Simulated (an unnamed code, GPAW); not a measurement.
## A script for SiSnHCl (GLLB-SC)

These are simulated results from GPAW 26.7.0, not measurements. The cell was built from a prototype and was relaxed with r2SCAN in plane waves (unnamed code). It may be hypothetical. It is a single sheet, repeated along a and b, with vacuum along c. All runs are without spin polarisation.

The sheet's in-plane cell has a = 4.319 Å, b = 4.319 Å (γ = 120.0°), and its outermost atoms lie 4.56 Å apart along the normal. Si is surrounded by 1 H at 1.50 Å and 3 Sn at 2.60 Å; Sn is surrounded by 1 Cl at 2.33 Å and 3 Si at 2.60 Å; H is surrounded by 1 Si at 1.50 Å; Cl is surrounded by 1 Sn at 2.33 Å.

GLLB-SC is a model potential. Its fundamental gap is the Kohn-Sham gap plus a derivative discontinuity, which the script evaluates at the band edges among the listed k points. Its total energy isn't variational and serves nothing here.

Input script:

```python
import json
from ase import Atoms
from gpaw import GPAW, PW, FermiDirac

atoms = Atoms(['Si', 'Sn', 'H', 'Cl'],
              cell=[[4.318796, -0.0, -0.0], [-2.159398, 3.740187, -0.0], [-0.0, -0.0, 32.853067]],
              scaled_positions=[[0.333333, 0.666667, 0.314908], [0.666667, 0.333333, 0.292701], [0.333333, 0.666667, 0.360492], [0.666667, 0.333333, 0.221773]],
              pbc=True)
calc = GPAW(mode=PW(400), xc='GLLBSC', kpts={'size': (6, 6, 1), 'gamma': True},
            occupations=FermiDirac(0.02), maxiter=100, legacy_gpaw=True, txt='gpaw.txt')
atoms.calc = calc
res = {'energy': atoms.get_potential_energy(force_consistent=True)}
res['electrons'] = calc.get_number_of_electrons()
res['k'] = calc.get_ibz_k_points().tolist()
res['levels'] = [calc.get_eigenvalues(kpt=i).tolist() for i in range(len(res['k']))]
points = [[0.0, 0.0, 0.0], [0.5, 0.0, 0.0], [0.333333, 0.333333, 0.0]]
bands = calc.fixed_density(kpts=points, symmetry='off', nbands=round(res['electrons']) // 2 + 6, convergence={'bands': -2}, txt='bands.txt')
res['points'] = [bands.get_eigenvalues(kpt=i).tolist() for i in range(len(points))]
homo, lumo = bands.get_homo_lumo()
potential = calc.hamiltonian.xc.response.calculate_discontinuity_potential(homo, lumo)
res['discontinuity'] = bands.hamiltonian.xc.response.calculate_discontinuity(potential)
json.dump(res, open('results.json', 'w'))
print('free energy (eV):', round(res['energy'], 5))
```

Command: `python run.py`.

The log gpaw.txt, trimmed of paths, versions and times, then the last line on the terminal. An iter line gives the energy in eV and the logarithms of the changes of orbitals (plane waves alone) and density (c: converged):

```
___ ___ ___ _ _ _
 |   |   |_  | | | |

 | | | | | . | | | |

 |__ |  _|___|_____|  26.7.0
 |___|_|

Input parameters:
  kpts: {gamma: True,
         size: (6, 6, 1)}
  maxiter: 100
  mode: {ecut: 400.0,
         name: pw}
  occupations: {fixmagmom: False,
                name: fermi-dirac,
                width: 0.02}
  xc: GLLBSC

System changes: positions, numbers, cell, pbc, initial_charges, initial_magmoms

Initialize ...

species:
  Si:
    name:    Silicon
    Z:       14.0
    valence: 4
    core:    10
    charge:  0.0  # [|e|]
    compensation charges:
      type: gauss
      rc: 0.33  # [Å]
      lmax: 2
    cutoffs:
      filter: 1.86  # [Å]
      core: 2.06  # [Å]
    projectors
    | kind |    occ | energy [eV] | rcut [Å] |

    |------|--------|-------------|----------|

    |   3s |  2.000 |     -12.033 |    1.058 |

    |   3p |  2.000 |      -5.571 |    1.058 |

    |    s |        |      15.179 |    1.058 |

    |    p |        |      21.640 |    1.058 |

    |    d |        |       0.000 |    1.058 |

    Using partial waves for Si as LCAO basis

  Sn:
    name:    Tin
    Z:       50.0
    valence: 14
    core:    36
    charge:  0.0  # [|e|]
    compensation charges:
      type: gauss
      rc: 0.38  # [Å]
      lmax: 2
    cutoffs:
      filter: 2.23  # [Å]
      core: 2.35  # [Å]
    projectors
    | kind |    occ | energy [eV] | rcut [Å] |

    |------|--------|-------------|----------|

    |   5s |  2.000 |     -11.581 |    1.201 |

    |   5p |  2.000 |      -5.035 |    1.270 |

    |   4d | 10.000 |     -27.256 |    1.185 |

    |    s |        |      15.630 |    1.201 |

    |    p |        |      22.176 |    1.270 |

    |    d |        |      -0.045 |    1.185 |

    Using partial waves for Sn as LCAO basis

  H:
    name:    Hydrogen
    Z:       1.0
    valence: 1
    core:    0
    charge:  0.0  # [|e|]
    compensation charges:
      type: gauss
      rc: 0.15  # [Å]
      lmax: 2
    cutoffs:
      filter: 0.85  # [Å]
      core: 0.53  # [Å]
    projectors
    | kind |    occ | energy [eV] | rcut [Å] |

    |------|--------|-------------|----------|

    |   1s |  1.000 |     -10.450 |    0.476 |

    |    s |        |      16.761 |    0.476 |

    |    p |        |       0.000 |    0.476 |

    Using partial waves for H as LCAO basis

  Cl:
    name:    Chlorine
    Z:       17.0
    valence: 7
    core:    10
    charge:  0.0  # [|e|]
    compensation charges:
      type: gauss
      rc: 0.25  # [Å]
      lmax: 2
    cutoffs:
      filter: 1.40  # [Å]
      core: 1.49  # [Å]
    projectors
    | kind |    occ | energy [eV] | rcut [Å] |

    |------|--------|-------------|----------|

    |   3s |  2.000 |     -24.525 |    0.794 |

    |   3p |  5.000 |     -12.463 |    0.794 |

    |    s |        |       2.686 |    0.794 |

    |    p |        |      14.748 |    0.794 |

    |    d |        |       0.000 |    0.794 |

    Using partial waves for Cl as LCAO basis

Reference energy: -188354.665697  # eV

Spin-paired calculation

Convergence criteria:
 Maximum [total energy] change in last 3 cyles: 0.0005 eV / valence electron
 Maximum integral of absolute [dens]ity change: 0.0001 electrons / valence electron
[... 1 lines left out ...]
 Maximum number of scf [iter]ations: 100
 (Square brackets indicate name in SCF output, whereas a 'c' in
 the SCF output indicates the quantity has converged.)

Symmetries present (total): 1

  ( 1  0  0)
  ( 0  1  0)
  ( 0  0  1)

36 k-points: 6 x 6 x 1 Monkhorst-Pack grid + [1/12,1/12,0.000000]
20 k-points in the irreducible part of the Brillouin zone
       k-points in crystal coordinates                weights
   0:     0.00000000    0.00000000    0.00000000          1/36
   1:     0.00000000    0.16666667    0.00000000          2/36
   2:     0.00000000    0.33333333    0.00000000          2/36
   3:     0.00000000    0.50000000    0.00000000          1/36
   4:     0.16666667   -0.33333333    0.00000000          2/36
   5:     0.16666667   -0.16666667    0.00000000          2/36
   6:     0.16666667    0.00000000    0.00000000          2/36
   7:     0.16666667    0.16666667    0.00000000          2/36
   8:     0.16666667    0.33333333    0.00000000          2/36
   9:     0.16666667    0.50000000    0.00000000          2/36
          ...
  19:     0.50000000    0.50000000    0.00000000          1/36

Wave functions: Plane wave expansion
  Cutoff energy: 400.000 eV
  Number of coefficients (min, max): 9557, 9675
  Pulay-stress correction: 0.000000 eV/Ang^3 (de/decut=0.000000)
  Using FFTW library
  ScaLapack parameters: grid=1x1, blocksize=None
  Wavefunction extrapolation:
    Improved wavefunction reuse through dual PAW basis

Occupation numbers: Fermi-Dirac:
  width: 0.0200  # eV

Eigensolver
   Davidson(niter=2)

Densities:
  Coarse grid: 20*20*160 grid
  Fine grid: 40*40*320 grid
  Total Charge: 0.000000

Density mixing:
  Method: separate
  Backend: msr1
  Linear mixing parameter: 0.05
  old densities: 10
  Width of damping distribution: 1.1
  Damping of long wavelength oscillations: 20

Hamiltonian:
  XC and Coulomb potentials evaluated on a 40*40*320 grid
  Using the GLLBSC Exchange-Correlation functional
  External potential:
    NoExternalPotential

XC parameters: GLLBSC functional being used consists of
  -----------------------------------------------------------------------
  | Weight | Module     | Description                                   |

  -----------------------------------------------------------------------
  |  1.000 | SCREENING  | GGA_X_PBE_SOL with 2 nearest neighbor stencil |

  |  1.000 | RESPONSE   | eps=0.0500 eV                                 |

  |  1.000 | XC         | GGA_C_PBE_SOL with 2 nearest neighbor stencil |

  -----------------------------------------------------------------------

Total number of cores used: 1

Number of atoms: 4
Number of atomic orbitals: 18
Number of bands in calculation: 18
Number of valence electrons: 26
Bands to converge: occupied

... initialized

Initializing position-dependent things.

Density initialized from atomic densities
Creating initial wave functions:
  18 bands from LCAO basis set
Positions:
   0 Si    -0.000002    2.493459   10.345694    ( 0.0000,  0.0000,  0.0000)
   1 Sn     2.159400    1.246728    9.616126    ( 0.0000,  0.0000,  0.0000)
   2 H     -0.000002    2.493459   11.843268    ( 0.0000,  0.0000,  0.0000)
   3 Cl     2.159400    1.246728    7.285923    ( 0.0000,  0.0000,  0.0000)

Unit cell:
           periodic     x           y           z      points  spacing
  1. axis:    yes    4.318796   -0.000000   -0.000000    20     0.1870
  2. axis:    yes   -2.159398    3.740187   -0.000000    20     0.1870
  3. axis:    yes   -0.000000   -0.000000   32.853067   160     0.2053

  Lengths:   4.318796   4.318796  32.853067
  Angles:   90.000000  90.000000 120.000000

Effective grid spacing dv^(1/3) = 0.2024

iter:   1   -18.224271
iter:   2   -17.820572   -0.69  -1.02
iter:   3   -17.211604   -1.66  -1.02
iter:   4   -16.464452   -1.35  -1.20
iter:   5   -16.432554   -2.50  -1.40
iter:   6   -16.184437   -2.70  -1.58
iter:   7   -16.216361   -3.31  -1.70
iter:   8   -16.148006   -2.95  -1.73
iter:   9   -16.125280   -3.14  -1.83
iter:  10   -16.111189   -3.90  -2.19
iter:  11   -16.070832   -3.28  -2.19
iter:  12   -16.077018   -4.14  -2.95
iter:  13   -16.070674c  -4.50  -3.21
iter:  14   -16.072567c  -5.26  -3.55
iter:  15   -16.072001c  -5.82  -3.88
iter:  16   -16.072357c  -6.28  -4.27c
iter:  17   -16.072107c  -6.64  -4.60c
iter:  18   -16.072317c  -6.96  -4.68c
iter:  19   -16.072280c  -7.30  -4.96c
iter:  20   -16.072303c  -7.62c -5.58c

Converged after 20 iterations.

Energy contributions relative to reference atoms: (reference = -188354.665697)

Kinetic:        +46.717445
Potential:      -43.656187
External:        +0.000000
XC:             -19.215544
Entropy (-ST):   -0.000000
Local:           +0.081982
SIC:             +0.000000
--------------------------
Free energy:    -16.072303
Extrapolated:   -16.072303

GLLBSC response reference energy: -5.11904 eV (from HOMO)

Showing only first 2 kpts
 Kpt  Band  Eigenvalues  Occupancy
  0    11     -5.11901    2.00000
  0    12     -5.11898    2.00000
  0    13     -3.74882    0.00000
  0    14     -1.62464    0.00000

  1    11     -6.50927    2.00000
  1    12     -5.50655    2.00000
  1    13     -2.74078    0.00000
  1    14     -1.65823    0.00000

Fermi level: -4.14351

Gap: 1.370 eV
Transition (v -> c):
  (s=0, k=0, n=12, [0.00, 0.00, 0.00]) -> (s=0, k=0, n=13, [0.00, 0.00, 0.00])
No difference between direct/indirect transitions

free energy (eV): -16.0723
```

The gap in the log is over the mesh alone; results.json adds the listed points. GLLB-SC gives a gap of 1.96 eV (1.370 eV Kohn-Sham over the listed points plus 0.591 eV discontinuity). On the same cell, plane-wave PBE (unnamed code, 12×12×1 k points and the special points) gives a gap of 1.04 eV and r2SCAN a gap of 1.31 eV; on shared hosts these took about 29 and 69 core-seconds on the 4-atom cell. Spin-orbit coupling, left out in all these runs, can cut or reorder the gap by tenths of an eV, up to about 1 eV with Pb or Bi.

No spin-orbit coupling is included; it can move band edges with weight on the heavy atoms by tenths of an eV.
